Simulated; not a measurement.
Computed with DFT PBE, scalar-relativistic, plane waves, PAW. Settings: cutoff 420 eV, Γ-centred meshes spaced at most about 0.3 Å⁻¹, and about 0.25 Å⁻¹ or finer for metals (2π included), Gaussian smearing. No spin polarisation in the final relaxations.

Each of these unrelaxed guesses is relaxed in cell and atoms within its symmetry. A guess keeps its type if space group and coordination stay and the shape of the cell changes little (axis ratios within about 15 %, angles within 6°); the volume may change.

1. Ga3B2Sb5

```cif
data_structure
_symmetry_space_group_name_H-M 'I-4m2'
_symmetry_Int_Tables_number 119
_cell_length_a 3.9720
_cell_length_b 3.9720
_cell_length_c 28.0865
_cell_angle_alpha 90.000
_cell_angle_beta 90.000
_cell_angle_gamma 90.000
_cell_volume 443.12
loop_
_atom_site_label
_atom_site_type_symbol
_atom_site_symmetry_multiplicity
_atom_site_Wyckoff_symbol
_atom_site_fract_x
_atom_site_fract_y
_atom_site_fract_z
_atom_site_occupancy
Ga1 Ga 4 e 0.50000 0.50000 0.10000 1
Ga2 Ga 2 a 0.00000 0.00000 0.00000 1
B1 B 4 e 0.00000 0.00000 0.20000 1
Sb1 Sb 2 d 0.50000 0.00000 0.25000 1
Sb2 Sb 4 f 0.00000 0.50000 0.35000 1
Sb3 Sb 4 f 0.50000 0.00000 0.45000 1
```

2. Sn5Se3S2

```cif
data_structure
_symmetry_space_group_name_H-M 'R-3m:H'
_symmetry_Int_Tables_number 166
_cell_length_a 4.2549
_cell_length_b 4.2549
_cell_length_c 52.1114
_cell_angle_alpha 90.000
_cell_angle_beta 90.000
_cell_angle_gamma 120.000
_cell_volume 817.03
loop_
_atom_site_label
_atom_site_type_symbol
_atom_site_symmetry_multiplicity
_atom_site_Wyckoff_symbol
_atom_site_fract_x
_atom_site_fract_y
_atom_site_fract_z
_atom_site_occupancy
Sn1 Sn 6 c 0.33333 0.66667 0.26667 1
Sn2 Sn 6 c 0.00000 0.00000 0.20000 1
Sn3 Sn 3 a 0.00000 0.00000 0.00000 1
Se1 Se 6 c 0.66667 0.33333 0.23333 1
Se2 Se 3 b 0.33333 0.66667 0.16667 1
S1 S 6 c 0.00000 0.00000 0.30000 1
```

3. NbWCN

```cif
data_structure
_symmetry_space_group_name_H-M 'P3m1'
_symmetry_Int_Tables_number 156
_cell_length_a 3.9227
_cell_length_b 3.9227
_cell_length_c 4.5154
_cell_angle_alpha 90.000
_cell_angle_beta 90.000
_cell_angle_gamma 120.000
_cell_volume 60.17
loop_
_atom_site_label
_atom_site_type_symbol
_atom_site_symmetry_multiplicity
_atom_site_Wyckoff_symbol
_atom_site_fract_x
_atom_site_fract_y
_atom_site_fract_z
_atom_site_occupancy
Nb1 Nb 1 a 0.00000 0.00000 0.60088 1
W1 W 1 a 0.00000 0.00000 0.93940 1
C1 C 1 c 0.66667 0.33333 0.45056 1
N1 N 1 b 0.33333 0.66667 0.99846 1
```

4. Nb3C2

```cif
data_structure
_symmetry_space_group_name_H-M 'P6_3/mmc'
_symmetry_Int_Tables_number 194
_cell_length_a 3.4320
_cell_length_b 3.4320
_cell_length_c 11.7717
_cell_angle_alpha 90.000
_cell_angle_beta 90.000
_cell_angle_gamma 120.000
_cell_volume 120.08
loop_
_atom_site_label
_atom_site_type_symbol
_atom_site_symmetry_multiplicity
_atom_site_Wyckoff_symbol
_atom_site_fract_x
_atom_site_fract_y
_atom_site_fract_z
_atom_site_occupancy
Nb1 Nb 4 f 0.33333 0.66667 0.07849 1
Nb2 Nb 2 b 0.00000 0.00000 0.25000 1
C1 C 2 a 0.00000 0.00000 0.00000 1
C2 C 2 c 0.33333 0.66667 0.25000 1
```

Task: Which keep their type?

Result: Guesses 1, 2 and 4 keep their type.

```csv
guess,kept,start group,end group,V start (Å³/atom),V end,"b/a and c/a, end over start",nearest neighbours start,nearest neighbours end
1,yes,I-4m2,I-4m2,22.2,24.8,"1.00, 1.02","B 4, Ga 4, Sb 4","B 4, Ga 4, Sb 4"
2,yes,R-3m,R-3m,27.2,26.7,"1.00, 1.00","S 6, Se 6, Sn 6","S 6, Se 6, Sn 6"
3,no,P3m1,P3m1,15.0,10.8,"1.00, 1.73","C 3, N 3, Nb 1, W 1","C 6, N 6, Nb 6, W 6"
4,yes,P6_3/mmc,P6_3/mmc,12.0,14.0,"1.00, 1.09","C 5/6, Nb 3/4","C 5/6, Nb 3/4"
```

Neighbours count within 15 % of an atom's shortest distance; end groups are read at 0.02 Å (0.05 Å in metals).

These runs have no spin–orbit coupling, which can matter for Sb and W. A magnetic state wasn't ruled out in cells without spin, among them NbWCN P3m1. Cells relaxed within their symmetry can be saddle points.

In counts of neighbours, a slash parts the counts of unlike sites.

Run times: 4 of the runs behind this (PBE cell relaxation; inputs of 4 to 10 atoms) took 1.7 to 3.6 min of wall time each, on 1 to 4 threads of various AMD EPYC and Intel Xeon processors. Launch command of the longest: `dft run input.yaml --threads 4 --pin off --max-ram 8192MiB --backend cpu --events-out ev --progress --plain --runs-dir out`. The hosts were shared, so the times are rough. The program was a development build.
